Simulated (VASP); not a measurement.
Write the native input for VASP 6.6.1 that does the following.

| Item | Value |
| --- | --- |
| Task | relaxation of cell and atoms |
| Functional | PBE |
| Potentials or basis | VASP PAW PBE potentials, release 64 (Hf_pv, Si) |
| Cutoff | 520 eV |
| k mesh | 5 × 5 × 5 |
| Occupations | gaussian, width 0.15 eV |
| Spin | no spin polarisation |
| Further INCAR settings | PREC = Normal; ALGO = Fast; EDIFF = 0.0001; IBRION = 2; EDIFFG = -0.08; NSW = 24; ISIF = 3 |

The structure of Hf3Si lies in POSCAR:

```
Hf3Si
1.0
    4.2013545200      0.0000000000      0.0000000000
    0.0000000000      4.2013545200      0.0000000000
    0.0000000000      0.0000000000      4.2013545200
Hf Si
3 1
Direct
    0.5000000000      0.0000000000      0.0000000000
    0.0000000000      0.5000000000      0.0000000000
    0.0000000000      0.0000000000      0.5000000000
    0.0000000000      0.0000000000      0.0000000000
```

The cell was built by a generator and needn't be a form met in nature.

These files were run (other wordings do the same):

INCAR

```
PREC     = Normal         # precision mode
ENCUT    = 520            # plane-wave cutoff, eV
EDIFF    = 1E-4           # SCF threshold, eV
ISMEAR   = 0              # smearing method
SIGMA    = 0.15           # smearing width, eV
LREAL    = False          # projectors in reciprocal space
LASPH    = True           # aspherical terms in the spheres
NELM     = 60             # most SCF steps
ALGO     = Fast           # electronic algorithm
ISIF     = 3              # what is computed and relaxed
LWAVE    = False          # write WAVECAR
LCHARG   = False          # write CHGCAR
GGA      = PE             # functional
IBRION   = 2              # ionic algorithm
NSW      = 24             # ionic steps
EDIFFG   = -0.08          # ionic threshold
```

KPOINTS

```
regular mesh
0
Gamma
  5 5 5
```

Potentials or basis: VASP PAW PBE potentials, release 64 (Hf_pv, Si).

The run is started by

```bash
$ cat potpaw_PBE.64/Hf_pv/POTCAR potpaw_PBE.64/Si/POTCAR > POTCAR
$ mpirun -np 1 vasp_std > vasp.out
```

It gave:

```json
{"Relaxed volume": "30.56 Å³/atom", "Relaxed cell": "a = 4.963 Å, b = 4.963 Å, c = 4.963 Å, α = 90.00°, β = 90.00°, γ = 90.00°", "Space group after relaxing (to 0.05 Å)": "Pm-3m (No. 221)", "Energy gained by relaxing": "2196.2 meV/atom", "Ionic steps": "6", "Pressure after relaxing": "-0.2 GPa", "Band gap on the k mesh": "none (metal or under the smearing width)"}
```

Caveat: the volume moved by over 15 % at a fixed basis, so the end points are rough.

Wall time 39 s on 1 thread of Intel(R) Xeon(R) 6975P-C (Granite Rapids), on a shared host, peak memory 0.15 GiB.
